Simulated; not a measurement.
**Is this MgZn3O4 structure stable?**

It was reached by relaxing an invented guess, and it needn't be the stable form of this composition.

The calculation used DFT PBE, scalar-relativistic, plane waves, PAW. The final run on the 8-atom cell used 420 eV, a Γ-centred 6×6×6 mesh, 0.02 eV smearing and no spin polarisation.

```
Mg Zn O
1.0
     4.61300    0.00000    0.00000
     0.00000    4.61300    0.00000
     0.00000    0.00000    4.61300
Mg Zn O
1 3 4
Cartesian
  0.0000 0.0000 0.0000
  2.3065 0.0000 2.3065
  2.3065 2.3065 0.0000
  0.0000 2.3065 2.3065
  1.1455 3.4675 3.4675
  1.1455 1.1455 1.1455
  3.4675 3.4675 1.1455
  3.4675 1.1455 3.4675
```

Energies over the elements count from the elements' standard structures at the same level (O₂ as a molecule), with no fitted energy shifts.

Question: These tests were run: energy against the elements; random kick, then relaxation without symmetry; phonons on a 2×2×2 q mesh; elastic tensor. What do they show?

Answer:

```json
{"test": "energy against the elements", "result": "−1.718 eV/atom"}
{"test": "random kick, then relaxation without symmetry", "result": "returns"}
{"test": "phonons on a 2×2×2 q mesh", "result": "no imaginary mode on the mesh"}
{"test": "elastic tensor", "result": "least eigenvalue 42 GPa"}
```

It fails none of these tests. Whether a mixture of other phases lies lower isn't tested here.

The kick test ran on a coarse mesh. The run for the phonons used a 6×6×6 k mesh. The run for the elastic tensor used a 6×6×6 k mesh.

Wall-clock times, where recorded: PBE single point (8 atoms), 1.9 s; PBE cell relaxation (8 atoms), 15 s; PBE elastic-constant run (8 atoms), 4.2 min; PBE phonon run, 9.6 min. They ran on one thread of Intel Xeon 6975P-C (Granite Rapids). Launch command: `dft run input.yaml --threads 1 --pin off --max-ram 2560MiB --backend cpu --events-out ev --progress --plain --runs-dir out`. Each time covers all that its run computed. The hosts were shared, and the program was a development build.
